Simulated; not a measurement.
Computed with an electronic-structure code, DFT PBE, scalar-relativistic, plane waves, PAW. Settings: cutoff 420 eV, Γ-centred meshes spaced at most about 0.3 Å⁻¹, and about 0.25 Å⁻¹ or finer for metals (2π included), Gaussian smearing. Spin is collinear in cells that carry moments; the others ran without spin or lost their moments.

Temperature and zero-point effects are left out.

Two forms of LaMn₃N₄ were relaxed alike.

A. (opposed, unequal moments (Mn +2.0, Mn -2.5 μB) on the magnetic atoms, averaged by element; signs in the order of the file 0 + + − 0 0 0 0)

```
CELL_PARAMETERS angstrom
4.68496 0.00000 0.00000
0.00000 4.68496 0.00000
0.00000 0.00000 4.61718
ATOMIC_POSITIONS crystal
La 0.00000 0.00000 0.00000
Mn 0.00000 0.50000 0.50000
Mn 0.50000 0.00000 0.50000
Mn 0.50000 0.50000 0.00000
N 0.28618 0.28618 0.29848
N 0.71382 0.71382 0.29848
N 0.28618 0.71382 0.70152
N 0.71382 0.28618 0.70152
```

B. (no moments)

```
CELL_PARAMETERS angstrom
4.55820 0.00000 0.00000
0.00000 4.55820 0.00000
0.00000 0.00000 4.55820
ATOMIC_POSITIONS crystal
La 0.00000 0.00000 0.00000
Mn 0.00000 0.50000 0.50000
Mn 0.50000 0.00000 0.50000
Mn 0.50000 0.50000 0.00000
N 0.29813 0.29813 0.29813
N 0.70187 0.70187 0.29813
N 0.29813 0.70187 0.70187
N 0.70187 0.29813 0.70187
```

Question: Which magnetic state is lower, and by how much?

Answer: A is lower, by 18 meV/atom. The two are one arrangement of atoms in two magnetic states, so this is the energy between those states, with the strain that each brings. A has La and Mn ordered on zinc blende sites, space group P-42m (No. 111), 12.7 Å³/atom and no gap on its mesh; B has La and Mn ordered on zinc blende sites, space group P-43m (No. 215), 11.8 Å³/atom and no gap. The lower one is the more open, so pressure narrows the difference. In A, La is surrounded by 4 N at 2.34 Å and 12 Mn at 3.29–3.31 Å; around Mn on a site of symmetry 222 lie 4 N at 1.91 Å, 4 La at 3.29 Å and 8 Mn at 3.29–3.31 Å; N is surrounded by 3 Mn at 1.91–1.98 Å and 1 La at 2.34 Å; 1 more site not described. In B, La is surrounded by 4 N at 2.35 Å and 12 Mn at 3.22 Å; Mn is surrounded by 4 N at 1.88 Å, 4 La at 3.22 Å and 8 Mn at 3.22 Å; N has 3 Mn at 1.88 Å and 1 La at 2.35 Å. Both come from invented guesses.

For metals, differences of a few meV/atom aren't resolved. Another magnetic order may lie lower.
